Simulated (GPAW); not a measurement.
# TiS (P-6m2) in GPAW: further runs

Runs on TiS. Level: PBEsol+U. Tasks: single point from a typed occupation.

Everything below comes from runs of GPAW 26.7.0. Logs are shortened: lines on timing, memory, paths and dates and some standing lists are left out, and cuts for length are marked. The log counts tension as positive stress, the text compression.

## (1) The crystal as given

Symmetry: P-6m2, No. 187, hexagonal system. Conventional cell: a = 3.609 Å, b = 3.609 Å, c = 3.522 Å, α = 90.00°, β = 90.00°, γ = 120.00°. Ti (site symmetry -6m2) is surrounded by 6 S at 2.73 Å. S (site symmetry -6m2) has 6 Ti at 2.73 Å as nearest neighbours.

The cell comes from a database or a generator and needn't be the stable form of this composition.

## (2) Single point from a typed occupation, PBEsol+U, collinear spin, ferromagnetic start

run.py reads:

```python
import numpy as np
from ase import Atoms
from ase.units import Ha
from gpaw import PW, setup_paths
from gpaw.dft import DFT
from gpaw.hubbard import aoom

setup_paths.insert(0, '.')

atoms = Atoms(['Ti', 'S'],
              cell=[[3.60865777, 0.0, 0.0],
                    [-1.80432888, 3.1251893, 0.0],
                    [0.0, 0.0, 3.52187119]],
              scaled_positions=[[0.0, 0.0, 0.0],
                                [0.6666666667, 0.3333333333, 0.5]],
              pbc=True)
atoms.set_initial_magnetic_moments([2.0, 0.0])

def hold(setup, l, U, n_smm):
    """Build the Hubbard potential of this atom from a typed occupation matrix."""
    free = setup.hubbard_u.calculate

    def calculate(setup, D_sii):
        energy, dH_sii = free(setup, D_sii)
        m = 2 * l + 1
        first = np.cumsum([0] + [2 * x + 1 for x in setup.l_j])
        blocks = [slice(first[j], first[j] + m) for j, x in enumerate(setup.l_j) if x == l]
        for s, n_mm in enumerate(n_smm):
            _, V_ii = aoom(D_sii[s], l, setup.l_j, setup.n_j, setup.N0_q)
            for i1 in blocks:
                for i2 in blocks:
                    V_ii[i1, i2] *= U / Ha / 2 * (np.eye(m) - 2 * np.array(n_mm))
            dH_sii[s] = V_ii
        return energy, dH_sii

    setup.hubbard_u.calculate = calculate
    return free

# occupation matrices [spin][m][m'] in real spherical harmonics, m = -l ... l
start = {
    0: [[[0.4908, -0.4806, -0.0526, -0.0909, 0.0892],
         [-0.4806, 0.4707, 0.0548, 0.078, -0.0955],
         [-0.0526, 0.0548, 0.059, -0.1703, -0.1441],
         [-0.0909, 0.078, -0.1703, 0.6244, 0.4372],
         [0.0892, -0.0955, -0.1441, 0.4372, 0.3551]],
        [[0.0, 0.0, 0.0, 0.0, 0.0],
         [0.0, 0.0, 0.0, 0.0, 0.0],
         [0.0, 0.0, 0.0, 0.0, 0.0],
         [0.0, 0.0, 0.0, 0.0, 0.0],
         [0.0, 0.0, 0.0, 0.0, 0.0]]],
}

dft = DFT(atoms,
          mode=PW(600),
          xc='PBEsol',
          kpts={'size': (6, 6, 5), 'gamma': True},
          occupations={'name': 'methfessel-paxton', 'order': 0, 'width': 0.05},
          setups={0: ':d,4.0'},
          nbands=21,
          convergence={'density': 1e-05, 'energy': 1e-05},
          maxiter=120,
          symmetry={'point_group': False},
          converge=False,
          txt='gpaw.txt')
free = {a: hold(dft.setups[a], l, 4, start[a]) for a, l in {0: 2}.items()}
dft.converge(steps=8)
for a, calculate in free.items():
    dft.setups[a].hubbard_u.calculate = calculate
dft.converge()
print(f'Energy: {dft.calculate_energy():.6f} eV')
print('Forces (eV/A):')
print(dft.calculate_forces().round(4))
print('Stress (eV/A^3):', dft.calculate_stress().round(6))
print('Moments:', dft.magmoms()[1][:, 2].round(3))
dft.write_converged()
dft.write_gpw_file('gs.gpw')
for a, l in {0: 2}.items():
    setup = dft.setups[a]
    for s, D_ii in enumerate(dft.density.D_asii[a]):
        n_mm = aoom(D_ii, l, setup.l_j, setup.n_j, setup.N0_q)[0]
        print(f'atom {a} spin {s} trace {n_mm.trace():.4f} eigenvalues', *np.linalg.eigvalsh(n_mm).round(3))
        np.savetxt(f'occupation-{a}-{s}.dat', n_mm, fmt='%8.4f')
```

Potentials or basis: PAW data sets generated in the run's folder for this functional, pw.

On the command line:

```
gpaw-setup -f PBEsol S Ti
OMP_NUM_THREADS=1 python run.py
```

gpaw.txt:

```text
Diagonalizing LCAO Hamiltonian
Converting LCAO to pw mode

            S

       Ti

Atoms  # Å, Bohr magnetons
|   | symbol |        x |        y |        z |    initial magnetic moments |
|---|--------|----------|----------|----------|-----------------------------|
| 0 |     Ti | 0.000000 | 0.000000 | 0.000000 | ( 0.0000,  0.0000,  2.0000) |
| 1 |      S | 1.804329 | 1.041730 | 1.760936 | ( 0.0000,  0.0000,  0.0000) |

Unit cell  # Å
| periodic |         x |        y |        z |  lengths |     angles |
|----------|-----------|----------|----------|----------|------------|
|      yes |  3.608658 | 0.000000 | 0.000000 | 3.608658 |  90.000000 |
|      yes | -1.804329 | 3.125189 | 0.000000 | 3.608658 |  90.000000 |
|      yes |  0.000000 | 0.000000 | 3.521871 | 3.521871 | 120.000000 |

Number of symmetries: 1
Symmetry operations  # r_c * U_cc + t_c -> r_c
|   | kind |            matrix            |
|---|------|------------------------------|
| 0 |  E   |  1, 0, 0,  0, 1, 0,  0, 0, 1 |

BZ-sampling:
  Number of BZ points: 180
  Number of IBZ points: 92

  Monkhorst-Pack size: [6, 6, 5]
  Monkhorst-Pack shift: [0.08333333333333333, 0.08333333333333333, 0.0]

K-points  # in reciprocal-cell coordinates
|     |                                coordinates |     weight |
|-----|--------------------------------------------|------------|
|   0 | (  0.00000000,   0.00000000,   0.00000000) | 0.00555556 |
|   1 | (  0.00000000,   0.00000000,   0.20000000) | 0.01111111 |
|   2 | (  0.00000000,   0.00000000,   0.40000000) | 0.01111111 |
|   3 | (  0.00000000,   0.16666667,  -0.40000000) | 0.01111111 |
|   4 | (  0.00000000,   0.16666667,  -0.20000000) | 0.01111111 |
|   5 | (  0.00000000,   0.16666667,   0.00000000) | 0.01111111 |
|   6 | (  0.00000000,   0.16666667,   0.20000000) | 0.01111111 |
|   7 | (  0.00000000,   0.16666667,   0.40000000) | 0.01111111 |
|   8 | (  0.00000000,   0.33333333,  -0.40000000) | 0.01111111 |
|   9 | (  0.00000000,   0.33333333,  -0.20000000) | 0.01111111 |
| ... |                                            |            |
|  91 | (  0.50000000,   0.50000000,   0.40000000) | 0.01111111 |

Plane wave coefficients: 1347
Cutoff: 600.0 eV

Spin-components: 2 (collinear spins)
Bands:           21
Projectors:      11
Spin-degeneracy: 1
Datatype:        complex128

Density:
  Valence electrons: 18.0
  Components: 2
  Grid points: [21 21 20]
  Charge: 0.0  # |e|

Potential:
  Grid points: [21 21 20]

species:
  Ti:
    name:    Titanium
    Z:       22.0
    valence: 12
    core:    10
    charge:  0.0  # [|e|]
    Hubbard: {U: 4.0,  # eV
              l: 2,
              scale: True}
[... 75 lines left out ...]
- Maximum [total energy] change in last 3 cyles: 1e-05 eV / valence electron
- Maximum integral of absolute [eigenst]ate change: 4e-08 eV^2 / valence electron
maximum number of iterations: 120

SCF iterations
|iter     | |      energy | eigst |  dens |  magmom |
|---------|-|-------------|-------|-------|---------|
|iter:   1| |  -10.599360 | +0.05 |       |  +2.0030|
|iter:   2| |  -13.328772 | -1.42 | -1.07 |  +1.9892|
|iter:   3| |  -13.102821 | -3.38 | -0.98 |  +1.9897|
|iter:   4| |  -12.054525 | -2.30 | -1.01 |  +1.9923|
|iter:   5| |  -11.484244 | -2.43 | -1.19 |  +1.9919|
|iter:   6| |  -11.291880 | -3.21 | -1.41 |  +1.9858|
|iter:   7| |  -11.138547 | -2.97 | -1.61 |  +1.9815|
convergence criteria:
- Maximum integral of absolute [dens]ity change: 1e-05 electrons / valence electron
- Maximum [total energy] change in last 3 cyles: 1e-05 eV / valence electron
- Maximum integral of absolute [eigenst]ate change: 4e-08 eV^2 / valence electron
maximum number of iterations: 120

SCF iterations
|iter     | |      energy | eigst |  dens |  magmom |
|---------|-|-------------|-------|-------|---------|
|iter:   1| |  -11.132565 | -6.63 |       |  +1.9842|
|iter:   2| |  -11.133891 | -4.02 | -2.25 |  +1.9850|
|iter:   3| |  -11.135799 | -5.36 | -2.04 |  +1.9860|
|iter:   4| |  -11.147586 | -4.01 | -2.06 |  +1.9918|
|iter:   5| |  -11.149812 | -5.17 | -2.16 |  +1.9928|
|iter:   6| |  -11.166117 | -3.90 | -2.18 |  +2.0007|
|iter:   7| |  -11.178218 | -3.94 | -2.28 |  +2.0056|
|iter:   8| |  -11.181327 | -4.80 | -2.30 |  +2.0012|
|iter:   9| |  -11.186788 | -4.74 | -2.28 |  +1.9987|
|iter:  10| |  -11.197173 | -4.04 | -2.24 |  +2.0024|
[... 60 further cycles ...]
|iter:  71| |  -11.665849 | -4.98 | -3.63 |  +2.0000|
|iter:  72| |  -11.665917c| -5.46 | -3.71 |  +2.0000|
|iter:  73| |  -11.665947c| -5.33 | -3.72 |  +2.0000|
|iter:  74| |  -11.665959c| -6.60 | -3.95 |  +2.0000|
|iter:  75| |  -11.665974c| -6.21 | -4.11 |  +2.0000|
|iter:  76| |  -11.665977c| -6.85 | -4.41 |  +2.0000|
|iter:  77| |  -11.665979c| -7.46c| -4.63 |  +2.0000|
|iter:  78| |  -11.665979c| -7.48c| -4.79 |  +2.0000|
|iter:  79| |  -11.665979c| -8.01c| -4.98 |  +2.0000|
|iter:  80| |  -11.665979c| -7.56c| -5.28c|  +2.0000|
SCF steps: 80
Energy contributions relative to reference atoms: (reference = -34037.946978)

Energy contributions:
  Kinetic:          14.483680
  Coulomb:         -11.796258
  Zero:             -0.140386
  External:          0.000000
  Xc:              -14.213016
  Entropy:          -0.000001
  Spinorbit:         0.000000
  ----------------------------
  Free energy:     -11.665980
  Extrapolated:    -11.665979

Forces  # eV/Ang
|        x |        y |        z |
|----------|----------|----------|
| -0.00335 |  0.18589 |  0.00003 |  # Ti   0
|  0.00336 | -0.18586 | -0.00002 |  # S    1

Stress tensor  # eV/Ang^3
|        x |        y |        z |
|----------|----------|----------|
| 0.009474 | 0.000007 | 0.000000 |
| 0.000007 | 0.014554 | 0.000001 |
| 0.000000 | 0.000001 | 0.061264 |

Total magnetic moment: (0.000000, 0.000000, 2.000000)

Local magnetic moments
|        x |        y |         z |
|----------|----------|-----------|
| 0.000000 | 0.000000 |  1.516153 |  # Ti   0
| 0.000000 | 0.000000 | -0.017698 |  # S    1

Fermi level: 7.301
Eigenvalues  # (at kpt = [0.000, 0.000, 0.000])
| band index |      eig [eV] | occ [0-1] |      eig [eV] | occ [0-1] |
|------------|---------------|-----------|---------------|-----------|
|          0 |       -50.151 |     1.000 |       -48.530 |     1.000 |
|          1 |       -26.614 |     1.000 |       -25.056 |     1.000 |
|          2 |       -26.549 |     1.000 |       -24.884 |     1.000 |
|          3 |       -26.485 |     1.000 |       -24.854 |     1.000 |
|          4 |        -6.993 |     1.000 |        -6.908 |     1.000 |
|          5 |         3.486 |     1.000 |         4.652 |     1.000 |
[... 9 lines left out ...]
|         15 |        14.368 |     0.000 |        15.223 |     0.000 |
|         16 |        14.753 |     0.000 |        15.286 |     0.000 |
|        ... |               |           |               |           |
|         20 |        20.136 |     0.000 |        21.578 |     0.000 |

Gap: 0.242 eV
Transition (v -> c):
  (s=0, k=0, n=9, [0.00, 0.00, 0.00]) -> (s=0, k=15, n=10, [0.00, 0.50, 0.40])
Direct/indirect transitions are different
Direct gap: 0.577 eV
Transition at: (s=0->1, k=0, n=9, [0.00, 0.00, 0.00])
Writing to gs.gpw (mode='')

  __  _  _
 | _ |_)|_||  |
 |__||  | ||/\| - 26.7.0

Input parameters:
  mode=PW(ecut=600.0),
  convergence={'density': 1e-05, 'energy': 1e-05},
  kpts=MonkhorstPack(size=(6, 6, 5), gamma=True),
  maxiter=120,
  nbands=21,
  occupations=Occupations(name='methfessel-paxton', order=0, width=0.05),
  setups={0: ':d,4.0'},
  symmetry=Symmetry(point_group=False),
  xc=XC(name='PBEsol')
# Writing to gs.gpw (mode='')
```

It took 11 min on 1 thread of Arm Neoverse V2, shared host; peak memory 0.25 GiB.

Results:

| Item | Value |
| --- | --- |
| Free energy | -11.6660 eV |
| Pressure | -4.6 GPa |
| Largest force | 0.186 eV/Å |
| Band gap on the k mesh | 0.24 eV, indirect (least direct gap 0.58 eV) |
| Net moment | 2.00 μB per cell |
| Site moments | Ti +1.52; S -0.02 μB |

Forces on the atoms (eV/Å):
```
Ti  -0.003  0.186  0.000
S    0.003 -0.186  0.000
```

Levels at points of the mesh, in eV from the valence-band top:
Spin up:
```tsv
k point	band 6	band 7	band 8	band 9	band 10	band 11	band 12	band 13	band 14	band 15
(0.00, 0.00, 0.00)	-3.70	-3.40	-2.60	-2.45	0.00	1.07	2.80	2.85	3.04	6.18
(0.00, 0.50, 0.00)	-6.27	-2.92	-2.77	-2.63	-1.32	1.68	2.43	3.28	3.56	6.16
(0.50, 0.00, 0.00)	-6.32	-3.11	-2.77	-2.73	-1.24	2.40	2.53	3.30	3.58	6.11
(0.50, 0.50, 0.00)	-6.32	-3.12	-2.77	-2.73	-1.24	2.40	2.56	3.30	3.58	6.10
```
Spin down:
```tsv
k point	band 6	band 7	band 8	band 9	band 10	band 11
(0.00, 0.00, 0.00)	-2.53	-2.32	-2.22	0.58	2.28	3.77
(0.00, 0.50, 0.00)	-5.90	-2.66	-2.64	0.77	3.36	3.92
(0.50, 0.00, 0.00)	-5.88	-2.69	-2.63	0.86	3.31	4.00
(0.50, 0.50, 0.00)	-5.88	-2.69	-2.63	0.87	3.31	4.00
```

Eigenvalues of the final occupation matrices:
```tsv
site	spin	trace	eigenvalues
atom 1 	1	2.17	0.04 0.06 0.06 1.00 1.01
atom 1 	2	0.13	0.01 0.02 0.02 0.04 0.04
```

Caveat: the occupation matrix was held by a function in the script for the first cycles and then freed; the end state hangs on it; an odd mesh through Γ misses points on the zone boundary, where band edges often lie.

## (3) Single point from a typed occupation, PBEsol+U, collinear spin, ferromagnetic start

Edit run.py of step 2 so:

```diff
@@ -42,7 +42,7 @@
 start = {
-    0: [[[0.4908, -0.4806, -0.0526, -0.0909, 0.0892],
-         [-0.4806, 0.4707, 0.0548, 0.078, -0.0955],
-         [-0.0526, 0.0548, 0.059, -0.1703, -0.1441],
-         [-0.0909, 0.078, -0.1703, 0.6244, 0.4372],
-         [0.0892, -0.0955, -0.1441, 0.4372, 0.3551]],
+    0: [[[0.1606, -0.2694, 0.2491, 0.0132, -0.0003],
+         [-0.2694, 0.4638, -0.4024, -0.0751, -0.0927],
+         [0.2491, -0.4024, 0.4068, -0.0489, -0.1224],
+         [0.0132, -0.0751, -0.0489, 0.2379, 0.416],
+         [-0.0003, -0.0927, -0.1224, 0.416, 0.731]],
         [[0.0, 0.0, 0.0, 0.0, 0.0],
@@ -67,3 +67,3 @@
 free = {a: hold(dft.setups[a], l, 4, start[a]) for a, l in {0: 2}.items()}
-dft.converge(steps=8)
+dft.converge(steps=12)
 for a, calculate in free.items():
```

Potentials or basis: PAW data sets generated in the run's folder for this functional, pw.

On the command line:

```
gpaw-setup -f PBEsol S Ti
OMP_NUM_THREADS=1 python run.py
```

gpaw.txt:

```text
Diagonalizing LCAO Hamiltonian
Converting LCAO to pw mode

            S

       Ti

Atoms  # Å, Bohr magnetons
|   | symbol |        x |        y |        z |    initial magnetic moments |
|---|--------|----------|----------|----------|-----------------------------|
| 0 |     Ti | 0.000000 | 0.000000 | 0.000000 | ( 0.0000,  0.0000,  2.0000) |
| 1 |      S | 1.804329 | 1.041730 | 1.760936 | ( 0.0000,  0.0000,  0.0000) |

Unit cell  # Å
| periodic |         x |        y |        z |  lengths |     angles |
|----------|-----------|----------|----------|----------|------------|
|      yes |  3.608658 | 0.000000 | 0.000000 | 3.608658 |  90.000000 |
|      yes | -1.804329 | 3.125189 | 0.000000 | 3.608658 |  90.000000 |
|      yes |  0.000000 | 0.000000 | 3.521871 | 3.521871 | 120.000000 |

Number of symmetries: 1
Symmetry operations  # r_c * U_cc + t_c -> r_c
|   | kind |            matrix            |
|---|------|------------------------------|
| 0 |  E   |  1, 0, 0,  0, 1, 0,  0, 0, 1 |

BZ-sampling:
  Number of BZ points: 180
  Number of IBZ points: 92

  Monkhorst-Pack size: [6, 6, 5]
  Monkhorst-Pack shift: [0.08333333333333333, 0.08333333333333333, 0.0]

K-points  # in reciprocal-cell coordinates
|     |                                coordinates |     weight |
|-----|--------------------------------------------|------------|
|   0 | (  0.00000000,   0.00000000,   0.00000000) | 0.00555556 |
|   1 | (  0.00000000,   0.00000000,   0.20000000) | 0.01111111 |
|   2 | (  0.00000000,   0.00000000,   0.40000000) | 0.01111111 |
|   3 | (  0.00000000,   0.16666667,  -0.40000000) | 0.01111111 |
|   4 | (  0.00000000,   0.16666667,  -0.20000000) | 0.01111111 |
|   5 | (  0.00000000,   0.16666667,   0.00000000) | 0.01111111 |
|   6 | (  0.00000000,   0.16666667,   0.20000000) | 0.01111111 |
|   7 | (  0.00000000,   0.16666667,   0.40000000) | 0.01111111 |
|   8 | (  0.00000000,   0.33333333,  -0.40000000) | 0.01111111 |
|   9 | (  0.00000000,   0.33333333,  -0.20000000) | 0.01111111 |
| ... |                                            |            |
|  91 | (  0.50000000,   0.50000000,   0.40000000) | 0.01111111 |

Plane wave coefficients: 1347
Cutoff: 600.0 eV

Spin-components: 2 (collinear spins)
Bands:           21
Projectors:      11
Spin-degeneracy: 1
Datatype:        complex128

Density:
  Valence electrons: 18.0
  Components: 2
  Grid points: [21 21 20]
[... 139 lines left out ...]
|iter:  23| |  -11.502536 | -1.92 | -2.31 |  +1.9897|
|iter:  24| |  -11.510355 | -2.46 | -1.78 |  +1.9986|
[... 9 lines left out ...]
|iter:  34| |  -11.650420 | -3.51 | -2.43 |  +1.9999|
|iter:  35| |  -11.659740 | -3.50 | -2.69 |  +2.0002|
|iter:  36| |  -11.663440 | -3.44 | -2.80 |  +2.0004|
|iter:  37| |  -11.664393 | -5.06 | -2.73 |  +2.0002|
|iter:  38| |  -11.665221 | -4.27 | -2.97 |  +2.0002|
|iter:  39| |  -11.665054 | -4.26 | -3.26 |  +2.0000|
|iter:  40| |  -11.665285 | -4.34 | -3.13 |  +2.0000|
|iter:  41| |  -11.665421 | -4.64 | -3.21 |  +2.0000|
|iter:  42| |  -11.665536 | -5.42 | -3.45 |  +2.0000|
|iter:  43| |  -11.665603 | -5.61 | -3.72 |  +2.0000|
|iter:  44| |  -11.665622c| -6.08 | -3.93 |  +2.0000|
|iter:  45| |  -11.665632c| -6.44 | -4.23 |  +2.0000|
|iter:  46| |  -11.665638c| -6.47 | -4.36 |  +2.0000|
|iter:  47| |  -11.665639c| -6.89 | -4.45 |  +2.0000|
|iter:  48| |  -11.665640c| -7.68c| -4.73 |  +2.0000|
|iter:  49| |  -11.665640c| -8.03c| -4.97 |  +2.0000|
|iter:  50| |  -11.665640c| -8.60c| -5.39c|  +2.0000|
SCF steps: 50
Energy contributions relative to reference atoms: (reference = -34037.946978)

Energy contributions:
  Kinetic:          14.481149
  Coulomb:         -11.799189
  Zero:             -0.140250
  External:          0.000000
  Xc:              -14.207350
  Entropy:          -0.000000
  Spinorbit:         0.000000
  ----------------------------
  Free energy:     -11.665640
  Extrapolated:    -11.665640

Forces  # eV/Ang
|        x |        y |        z |
|----------|----------|----------|
|  0.01088 | -0.17954 | -0.00004 |  # Ti   0
| -0.01084 |  0.17954 |  0.00007 |  # S    1

Stress tensor  # eV/Ang^3
|         x |         y |        z |
|-----------|-----------|----------|
|  0.013073 | -0.000189 | 0.000000 |
| -0.000189 |  0.010881 | 0.000001 |
|  0.000000 |  0.000001 | 0.061424 |

Total magnetic moment: (0.000000, 0.000000, 2.000000)

Local magnetic moments
|        x |        y |         z |
|----------|----------|-----------|
| 0.000000 | 0.000000 |  1.515917 |  # Ti   0
| 0.000000 | 0.000000 | -0.017878 |  # S    1

Fermi level: 7.389
Eigenvalues  # (at kpt = [0.000, 0.000, 0.000])
| band index |      eig [eV] | occ [0-1] |      eig [eV] | occ [0-1] |
|------------|---------------|-----------|---------------|-----------|
|          0 |       -50.155 |     1.000 |       -48.532 |     1.000 |
|          1 |       -26.597 |     1.000 |       -25.002 |     1.000 |
|          2 |       -26.575 |     1.000 |       -24.950 |     1.000 |
|          3 |       -26.483 |     1.000 |       -24.848 |     1.000 |
|          4 |        -6.993 |     1.000 |        -6.908 |     1.000 |
|          5 |         3.481 |     1.000 |         4.652 |     1.000 |
[... 9 lines left out ...]
|         15 |        14.365 |     0.000 |        15.209 |     0.000 |
|         16 |        14.757 |     0.000 |        15.290 |     0.000 |
|        ... |               |           |               |           |
|         20 |        20.136 |     0.000 |        21.580 |     0.000 |

Gap: 0.484 eV
Transition (v -> c):
  (s=0, k=0, n=9, [0.00, 0.00, 0.00]) -> (s=0, k=51, n=10, [0.33, -0.17, -0.40])
Direct/indirect transitions are different
Direct gap: 0.576 eV
Transition at: (s=0->1, k=0, n=9, [0.00, 0.00, 0.00])
Writing to gs.gpw (mode='')

  __  _  _
 | _ |_)|_||  |
 |__||  | ||/\| - 26.7.0

Input parameters:
  mode=PW(ecut=600.0),
  convergence={'density': 1e-05, 'energy': 1e-05},
  kpts=MonkhorstPack(size=(6, 6, 5), gamma=True),
  maxiter=120,
  nbands=21,
  occupations=Occupations(name='methfessel-paxton', order=0, width=0.05),
  setups={0: ':d,4.0'},
  symmetry=Symmetry(point_group=False),
  xc=XC(name='PBEsol')
# Writing to gs.gpw (mode='')
```

stdout:

```text
Energy: -11.665640 eV
Forces (eV/A):
[[ 1.090e-02 -1.795e-01 -0.000e+00]
 [-1.080e-02  1.795e-01  1.000e-04]]
Stress (eV/A^3): [ 1.3073e-02  1.0881e-02  6.1424e-02  1.0000e-06  0.0000e+00 -1.8900e-04]
Moments: [ 1.516 -0.018]
atom 0 spin 0 trace 2.1654 eigenvalues 0.036 0.061 0.064 0.98 1.024
atom 0 spin 1 trace 0.1330 eigenvalues 0.01 0.016 0.019 0.044 0.045
```

Run time: 7.7 min. Hardware: 1 thread of Arm Neoverse V2, shared host; peak memory 0.25 GiB.

Results:

| Property | Result |
| --- | --- |
| Free energy | -11.6656 eV |
| Pressure | -4.6 GPa |
| Largest force | 0.180 eV/Å |
| Band gap on the k mesh | 0.48 eV, indirect (least direct gap 0.58 eV) |
| Net moment | 2.00 μB per cell |
| Site moments | Ti +1.52; S -0.02 μB |

Forces on the atoms (eV/Å):
```
Ti   0.011 -0.180  0.000
S   -0.011  0.180  0.000
```

Stress tensor (GPa, compression positive):
```
-2.09  0.03  0.00
 0.03 -1.74  0.00
 0.00  0.00 -9.84
```

Eigenvalues of the final occupation matrices:
| site | spin | trace | eigenvalues |
| --- | --- | --- | --- |
| atom 1  | 1 | 2.17 | 0.04 0.06 0.06 0.98 1.02 |
| atom 1  | 2 | 0.13 | 0.01 0.02 0.02 0.04 0.04 |

Caveat: the occupation matrix was held by a function in the script for the first cycles and then freed; the end state hangs on it; an odd mesh through Γ misses points on the zone boundary, where band edges often lie. The state reached can hang on the start; a lower one may exist.

[end of part 1 of 4]
